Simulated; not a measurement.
input.yaml

```yaml
crystal:
  lattice:
    - [2.3558394588, 0.0, 0.0]
    - [-1.1779197294, 2.0402168186, 0.0]
    - [0.0, 0.0, 3.7954662248]
  atoms:
    - { symbol: Co, position: [0.3333333333, 0.6666666667, 0.25] }
    - { symbol: Co, position: [0.6666666667, 0.3333333333, 0.75] }
hamiltonian:
  xc: pbe
  pseudopotentials:
    kind: paw
    paw:
      Co: "pseudopotentials/Co.paw"
basis:
  ecutwfc: 420
  fft_grid_basis: typed
kpoints:
  mp_grid: { grid: [24, 24, 13], shift: [0, 0, 0] }
magnetization:
  spin_polarized: false
scf:
  occupations: { method: fermi_dirac, width: 0.1 }
output:
  stress: true
```

Terminal output

```
Engine: dft, x86_64-unknown-linux-gnu
Pseudopotentials: kind: paw
Pseudopotential: Co, paw, valence charge 17, recommended cutoff 420 eV (normal) 
Functional definition: PBE
  parameter kappa = 0.804
  parameter beta = 0.06672455060314922
  exchange = pbe_x(kappa = kappa, mu = beta*pi^2/3)
  correlation = pbe_c(beta = beta)
Crystal: 2 atoms, lattice volume = 18.243 Å³
Basis set: ecut = 420 eV, 349 PW (Γ)
Bands: 21, of which v1, the nominal top of the filled ones, is band 17 counted from 1 (16 counted from 0)
Symmetry: 24 space group operations
Space group: P63/mmc (ITA 194), of the structure as read, at distance tolerance 2.6e-5 Å
k-points: 427 of 7488
Non-local potential: Co, projectors of the file, l = 0: 3, l = 1: 2, l = 2: 3, l = 3: 1
PAW form: soft (Blöchl's): semilocal exchange-correlation on the pseudo side does not see the compensation charge
PAW one-centre angular grid: Co, 590 points (default); XC on 64 Gauss nodes
Initial density: superposition of atomic densities (neutral atoms: chi_scale 0, normalization atom), corrected by the library's trained network
Initial wavefunctions: pseudopotential atomic-orbital guess
Functional: x = pbe(κ = 0.804, μ = 0.2195149727645171), c = pbe(β = 0.06672455060314922)
SCF iter   1: F=—  HF=-10251.661784 eV  |F-HF|=—  |Δ(HF+E_count)|=         —  Δρ=6.96e-3  dr2=2.99e-3  ethr=1.77e-3  ⟨swp⟩=4.4  Hψ=33023  notcnv=0
SCF iter   2: F=—  HF=-10251.661422 eV  |F-HF|=—  |Δ(HF+E_count)|=   3.62e-4  Δρ=3.69e-3  dr2=7.96e-4  ethr=8.80e-6  ⟨swp⟩=2.1  Hψ=17135  notcnv=0
SCF iter   3: F=—  HF=-10251.661174 eV  |F-HF|=—  |Δ(HF+E_count)|=   2.48e-4  Δρ=4.69e-4  dr2=2.06e-5  ethr=2.34e-6  ⟨swp⟩=2.6  Hψ=13466  notcnv=0
SCF iter   4: F=—  HF=-10251.661174 eV  |F-HF|=—  |Δ(HF+E_count)|=   1.08e-7  Δρ=1.25e-4  dr2=8.27e-7  ethr=6.07e-8  ⟨swp⟩=2.2  Hψ=15101  notcnv=0
iter 5 did not close the SCF: its close was put off for the readings that it lacked (scf_convergence_deferred on its scf_iter line)
SCF iter   5: F=-10251.661174 eV  HF=-10251.661175 eV  |F-HF|=7.92e-8  |Δ(HF+E_count)|=   1.86e-7  Δρ=4.70e-5  dr2=8.80e-8  ethr=2.43e-9  ⟨swp⟩=2.0  Hψ=16012  notcnv=0
SCF iter   6: F=-10251.661175 eV  HF=-10251.661175 eV  |F-HF|=2.41e-8  |Δ(HF+E_count)|=   2.03e-8  Δρ=2.19e-5  dr2=2.21e-8  ethr=2.59e-10  ⟨swp⟩=2.7  Hψ=35499  notcnv=0
SCF 1 converged in 6 iterations: F = -10251.661175 eV  dr2 = 2.21e-8
SCF converged after 6 iterations
Free energy (F): -10251.661175 eV
Harris-Foulkes:  -10251.661175 eV  (|F-HF|=2.41e-8)
Internal energy: -10251.511552 eV  (E = F + TS)
E sigma→0 (E₀):  -10251.586363 eV
Entropy (-TS):   -0.149622 eV (-74.811 meV/atom)
Fermi energy:    23.025867 eV
--- Per-component energies (eV) ---
  E_band       = -354.771628
  E_kinetic    = 920.377463
  E_local      = -5159.509175  (includes V_loc(G=0)·N_el)
  E_nonlocal   = 905.991850
  E_hartree    = 2186.578952
  E_xc         = -322.406232
  E_vxc        = -416.386227  (∫ρ·V_xc dr)
  E_paw        = -3030.272809  (= ΣΔE_a)
  E_vpaw       = -978.411243  (= ΣTr[D̂ρ^β])
  E_aug_tail   = 0.000113  (compensation charges beyond the density's cutoff)
  E_ewald      = -5752.271715
  E_smearing   = -0.149622  (= −TS)
  E_closure    = -0.000000  (closes the sum)
  Σ components = -10251.661175   (vs F -10251.661175, Δ=0.00e0)
--- Stress (GPa, compression-positive) ---
       42.857339       0.000000      -0.000000
        0.000000      42.857339      -0.000000
       -0.000000      -0.000000      43.853162
  P = ⅓ Tr σ = 43.1893 GPa (431.893 kbar)
```

Time and hardware: the PBE equation of state behind this (2 atoms in its input) took 13 s (wall time) on one thread (processor not recorded). The program was a development build.
